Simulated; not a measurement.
Computed with DFT PBE, scalar-relativistic, plane waves, PAW. All cells share a 420 eV cutoff and Γ-centred k meshes spaced at most about 0.3 Å⁻¹ (about 0.25 or finer for metals, 2π included). No spin polarisation.

Each guess is relaxed in cell and atoms at zero pressure, on a coarse mesh first where it starts far from rest and then on a converged one. The steps can't lower the symmetry of the start, but it can rise. Energies are static (0 K, no zero-point motion).

Two unrelaxed guesses for Si4P:

A.

```cif
data_structure
_symmetry_space_group_name_H-M 'Pm-3m'
_symmetry_Int_Tables_number 221
_cell_length_a 4.3799
_cell_length_b 4.3799
_cell_length_c 4.3799
_cell_angle_alpha 90.000
_cell_angle_beta 90.000
_cell_angle_gamma 90.000
_cell_volume 84.02
loop_
_atom_site_label
_atom_site_type_symbol
_atom_site_symmetry_multiplicity
_atom_site_Wyckoff_symbol
_atom_site_fract_x
_atom_site_fract_y
_atom_site_fract_z
_atom_site_occupancy
Si1 Si 3 d 0.50000 0.00000 0.00000 1
Si2 Si 1 a 0.00000 0.00000 0.00000 1
P1 P 1 b 0.50000 0.50000 0.50000 1
```

B.

```cif
data_structure
_symmetry_space_group_name_H-M 'I4/mmm'
_symmetry_Int_Tables_number 139
_cell_length_a 4.1375
_cell_length_b 4.1375
_cell_length_c 10.6798
_cell_angle_alpha 90.000
_cell_angle_beta 90.000
_cell_angle_gamma 90.000
_cell_volume 182.83
loop_
_atom_site_label
_atom_site_type_symbol
_atom_site_symmetry_multiplicity
_atom_site_Wyckoff_symbol
_atom_site_fract_x
_atom_site_fract_y
_atom_site_fract_z
_atom_site_occupancy
Si1 Si 4 d 0.00000 0.50000 0.25000 1
Si2 Si 4 e 0.50000 0.50000 0.11422 1
P1 P 2 a 0.00000 0.00000 0.00000 1
```

Question: Where do they end, and which end is lower?

Answer: B ends lower, by 0.46 eV/atom. A: Pm-3m at 16.8 Å³/atom → Pm-3m at 19.2 Å³/atom; B: I4/mmm at 18.3 Å³/atom → I4/mmm at 16.9 Å³/atom. Counting Si atoms around P (those within 1.25 times the shortest such distance or 1.15 times the sum of covalent radii, 1.27 where that leaves under three; a plus sign parts nearer from farther groups; the shortest distance is added where it exceeds 1.18 times the sum of covalent radii), the end of A has P 12+8 from 3.2 Å and the end of B has P 18 from 3.1 Å. The end of A and the end of B both hold Si–Si bonds in all directions. End of A. Conventional cell: a = 4.579 Å. Si on a site of symmetry 4/mmm has 2 Si at 2.29 Å, 4 P at 3.24 Å and 8 Si at 3.24 Å; Si on a site of symmetry m-3m has 6 Si at 2.29 Å; P has 12 Si at 3.24 Å (long against the sum of covalent radii). End of B. Conventional cell: a = 4.339 Å, c = 8.977 Å. Around Si on a site of symmetry -4m2 lie 4 Si at 2.43 Å, 4 Si at 3.07 Å and 4 P at 3.12 Å; Si on a site of symmetry 4mm is surrounded by 1 Si at 2.28 Å, 4 Si at 2.43 Å and 5 P at 3.27–3.35 Å; P is surrounded by 18 Si at 3.12–3.35 Å (long against the sum of covalent radii).

Ends held by symmetry can be saddle points. Neither end is the lowest form computed: that has space group C2/m (No. 12) and lies 299 meV/atom below the better end. Even the lowest of the cells shown lies +0.56 eV/atom against the elements. Some candidate types were left out of the draw beforehand, so a known form may be missing.
